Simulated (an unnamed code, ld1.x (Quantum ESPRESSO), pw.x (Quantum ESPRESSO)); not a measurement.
Equation-of-state test of one RRKJ potential (Zr)

zirconium (Zr), norm-conserving RRKJ (Kleinman–Bylander form), made with ld1.x (Quantum ESPRESSO) 7.5 (PBE, scalar-relativistic). Core [Kr], reference 4d2 5s2 5p0. Waves: 5p (bound, empty): rc 3.75 bohr; 4d (bound): rc 1.80 bohr; 5s (bound): rc 3.25 bohr. Local part: the s channel. Core correction: none. rho0 = 0.01.

Atomic tests: cutoffs needed: 30 Ry and 35 Ry (the cutoffs (Ry, on a coarse ladder) from which the occupation-weighted sum of valence levels, in a spherical-Bessel basis at the reference potential, stays within 10 and 1 mRy of its value at 400 Ry); ghost test: no extra level below or beside the all-electron valence levels (p, d, s, f tested) (spherical-Bessel basis up to 400 Ry, 20 bohr box); largest excitation error: +309 meV (all-electron minus pseudo) for 4d1 5s0 5p0, out of 7 test configurations.

Crystal test: fcc Zr in pw.x 7.5, no spin, 13³ k-points, Fermi–Dirac smearing 0.01 Ry, cutoffs 45/180 Ry. The reference is all-electron LAPW (unnamed code) with the same functional, mesh and smearing; V0 and B0 come from Birch–Murnaghan fits to the pressures at five volumes. Errors are pseudo minus all-electron; Δ is the rms difference of the E(V) curves that follow from these fits, minima aligned, over ±6 % about the mean V0. Mesh and smearing are coarse, so the numbers serve the comparison and aren't converged zero-temperature values; the lattice is a test structure that the element need not adopt.

All-electron: a0 = 4.534 Å (V0 = 23.31 Å³/atom), B0 = 89.0 GPa.

How far does the potential miss the all-electron equation of state?

mean pressure error (GPa): +5.90. The pressure does not cross zero within the volumes sampled, so no fit is given. The largest radius (3.75 bohr) exceeds half the bond length (3.03 bohr), so the spheres overlap, which is one possible source of error among others. This is a poor potential for the solid.

```tsv
V (Å³/atom)	P all-electron (GPa)	P pseudo (GPa)
22.068	5.32	12.03
22.648	2.68	8.95
23.229	0.31	6.18
23.810	-1.83	3.67
24.390	-3.75	1.41
```

At the middle volume, how do free energy and pressure move when the wave cutoff is lowered (ecutrho kept at four times it)?

| cutoff (Ry) | shift of F (meV/atom) | shift of P (GPa) |
| --- | --- | --- |
| 20 | +671.1 | -15.86 |
| 27 | +64.9 | -2.91 |
| 36 | +1.9 | +0.09 |

Input at the middle volume:

```
&control
  calculation='scf', prefix='x', pseudo_dir='./', outdir='./tmp', tstress=.true., disk_io='low'
/
&system
  ibrav=0, nat=1, ntyp=1, ecutwfc=45, ecutrho=180, nbnd=9,
  occupations='smearing', smearing='fd', degauss=0.01
/
&electrons
  conv_thr=1e-09, mixing_beta=0.4, electron_maxstep=70
/
ATOMIC_SPECIES
Zr 1.0 Zr.UPF
CELL_PARAMETERS angstrom
  0.00000000 2.26464521 2.26464521
  2.26464521 0.00000000 2.26464521
  2.26464521 2.26464521 0.00000000
ATOMIC_POSITIONS crystal
Zr 0.0000 0.0000 0.0000
K_POINTS automatic
13 13 13 0 0 0
```

```bash
pw.x < Zr.scf.in > Zr.scf.out
```

Lines of the output:

```
Message from routine setup:
     using ibrav=0 with symmetry is DISCOURAGED, use correct ibrav instead
     lattice parameter (alat)  =       6.0522  a.u.
     unit-cell volume          =     156.7571 (a.u.)^3
     number of electrons       =         4.00
     number of Kohn-Sham states=            9
     kinetic-energy cutoff     =      45.0000  Ry
     charge density cutoff     =     180.0000  Ry
     scf convergence threshold =      1.0E-09
     Exchange-correlation= PBE
     number of k points=    84  Fermi-Dirac smearing, width (Ry)=  0.0100
     iteration #  1     ecut=    45.00 Ry     beta= 0.40
     total energy              =      -6.03175771 Ry
     estimated scf accuracy    <       0.00652437 Ry
     iteration #  2     ecut=    45.00 Ry     beta= 0.40
     total energy              =      -6.03177682 Ry
     estimated scf accuracy    <       0.00166732 Ry
     iteration #  3     ecut=    45.00 Ry     beta= 0.40
     total energy              =      -6.03202082 Ry
     estimated scf accuracy    <       0.00004249 Ry
     iteration #  4     ecut=    45.00 Ry     beta= 0.40
     total energy              =      -6.03203692 Ry
     estimated scf accuracy    <       0.00000302 Ry
     iteration #  5     ecut=    45.00 Ry     beta= 0.40
     total energy              =      -6.03203765 Ry
     estimated scf accuracy    <       0.00000074 Ry
     iteration #  6     ecut=    45.00 Ry     beta= 0.40
     total energy              =      -6.03203785 Ry
     estimated scf accuracy    <          9.3E-09 Ry
     iteration #  7     ecut=    45.00 Ry     beta= 0.40
     total energy              =      -6.03203785 Ry
     estimated scf accuracy    <          6.3E-09 Ry
     iteration #  8     ecut=    45.00 Ry     beta= 0.40
     the Fermi energy is     8.2210 ev
!    total energy              =      -6.03203786 Ry
     estimated scf accuracy    <          1.7E-10 Ry
     smearing contrib. (-TS)   =      -0.00681604 Ry
     The total energy is F=E-TS. E is the sum of the following terms:
     one-electron contribution =       4.63278375 Ry
     hartree contribution      =       0.03386090 Ry
     xc contribution           =      -2.12114809 Ry
     ewald contribution        =      -8.57071838 Ry
     convergence has been achieved in   8 iterations
          total   stress  (Ry/bohr**3)                   (kbar)     P=       61.76
```

The run at the middle volume (84 k-points, 8 iterations) took about 4.6 s on one core of a shared host (Intel(R) Xeon(R) 6975P-C, 192 threads, 378 GiB, load 177).
